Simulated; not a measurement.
# EuCu2As2 (I4/mmm): equation of state

The task here is to estimate one member of a computed series from the others.

Method: DFT PBE+U (U_eff = 6 eV on Eu 4f), scalar-relativistic, plane waves, PAW.

These runs use a low cutoff (300 eV) and a coarse mesh on purpose, to show what cheap settings give: their numbers aren't properties of the material.

## The structure to begin with

The structure is monoclinic, space group C2/m (No. 12). The conventional cell has a = 12.193 Å, b = 4.076 Å, c = 4.079 Å, α = 90.00°, β = 109.48°, γ = 90.00°. Around Eu (site symmetry 2/m) lie 8 As at 3.23 Å and 8 Cu at 3.52 to 3.53 Å. Cu (site symmetry m) has 4 As at 2.48 Å as nearest neighbours. As (site symmetry m) has 4 Cu at 2.48 Å and 1 As at 2.92 Å and 4 Eu at 3.23 Å as nearest neighbours.

Cell or atoms stand a little off a more symmetric structure (I4/mmm at a tolerance of 0.3 Å), so results at this geometry aren't those of that ideal crystal.

Coordinates:

```cif
data_structure
_symmetry_space_group_name_H-M 'C2/m'
_symmetry_Int_Tables_number 12
_cell_length_a 12.1928
_cell_length_b 4.0760
_cell_length_c 4.0790
_cell_angle_alpha 90.000
_cell_angle_beta 109.477
_cell_angle_gamma 90.000
_cell_volume 191.11
loop_
_atom_site_label
_atom_site_type_symbol
_atom_site_symmetry_multiplicity
_atom_site_Wyckoff_symbol
_atom_site_fract_x
_atom_site_fract_y
_atom_site_fract_z
_atom_site_occupancy
Eu1 Eu 2 a 0.00000 0.00000 0.00000 1
Cu1 Cu 4 i 0.75018 0.50000 0.75048 1
As1 As 4 i 0.62701 0.00000 0.62725 1
```

An earlier run at PBE+U (U_eff = 6 eV on Eu 4f) left this cell at 19.111 Å³/atom and 0.01 GPa (4×4×2 mesh). The large moments point both ways and cancel.

Volume factors to run: 0.980, 1.020, 0.960, 1.040.

The first run:

File input.yaml:

```yaml
crystal:
  lattice:
    - [2.0224865315, 2.0243228559, -5.7077271158]
    - [2.0224865315, -2.0243228559, -5.7077271158]
    - [-8.1031498117, 0.0, -0.00489747]
  atoms:
    - { symbol: Eu, position: [0.0, 0.0, 0.0], spin: 7.6 }
    - { symbol: Cu, position: [0.2501834099, -0.7498165901, -0.1247579067] }
    - { symbol: Cu, position: [-0.2501835199, -0.2501835199, -0.3752422492] }
    - { symbol: As, position: [-0.3729896776, -0.3729896776, -0.1863747797] }
    - { symbol: As, position: [-0.627010254, -0.627010254, -0.3136250243] }
    - { symbol: Eu, position: [0.0, 0.0, 0.5], spin: -7.6 }
    - { symbol: Cu, position: [0.2501835199, -0.7498164801, 0.3752422492] }
    - { symbol: Cu, position: [-0.2501834099, -0.2501834099, 0.1247579067] }
    - { symbol: As, position: [-0.372989746, -0.372989746, 0.3136250243] }
    - { symbol: As, position: [-0.6270103224, -0.6270103224, 0.1863747797] }
basis:
  ecutwfc: 300
  ecutrho_ratio: 4
kpoints:
  mp_grid: { grid: [4, 4, 2] }
hamiltonian:
  xc: pbe
  hubbard:
    sites:
      - { species: Eu, l: f, u_eff: 6.0, starting_ns: start.occupation_matrices }
    ns_hold: { iters: 6 }
scf:
  occupations: { method: gaussian, width: 0.05 }
  lower_state_search: "off"
output:
  forces: true
  stress: true
  eigenvalues: true
  populations: true
magnetization:
  spin_polarized: true
relax:
  f_tol: 0.01
  max_steps: 40
  cell: { stress_tol: 0.1, fix: [volume] }
```

The open shells start from the occupation matrices of the run at the neighbouring geometry (file start.occupation_matrices).

The run is started by

```
$ dft run input.yaml --threads 2 --pin off --max-ram 5120MiB --backend cpu --events-out ev --progress --plain --runs-dir out
```

Among the steps run: Volume × 0.980; Volume × 1.020; At 0.960 of the relaxed volume; Volume × 1.040.

One table of the session follows, with a row left open; its other results are not shown here.

It belongs to the step «The fit». 

| volume (Å³/atom) | energy (meV/atom) | pressure (GPa) |
| --- | --- | --- |
| 18.347 | 5.67 | 3.08 |
| 18.729 | ? | ? |
| 19.111 | 0.00 | 0.01 |
| 19.494 | 1.99 | -1.27 |
| 19.876 | 4.81 | -2.39 |

Estimate the missing values for volume (Å³/atom) = 18.729.

Worked estimate for «energy (meV/atom)». A straight line through the neighbours (18.347, 5.67) and (19.111, 0.00) gives 5.67 + (0.00 − 5.67) × (18.729 − 18.347) / (19.111 − 18.347) = 2.84; a parabola fitted to 3 rows on both sides gives 1.23.

The run gave: energy (meV/atom): 1.25; pressure (GPa): 1.42. In «energy (meV/atom)» the line misses by +1.59 and the parabola by -0.02.

Limits of these values: Warnings in the runs' records: filled band counts differ across k points, cutoff below recommended, anti translation declined, stability check not made.

Run times: 5 of the runs behind this (inputs of 10 atoms) took 41 to 70 s of wall time each (median 50 s), on 2 threads of Intel Xeon 6975P-C (Granite Rapids). The hosts were shared, so the times are rough. The program was a development build.
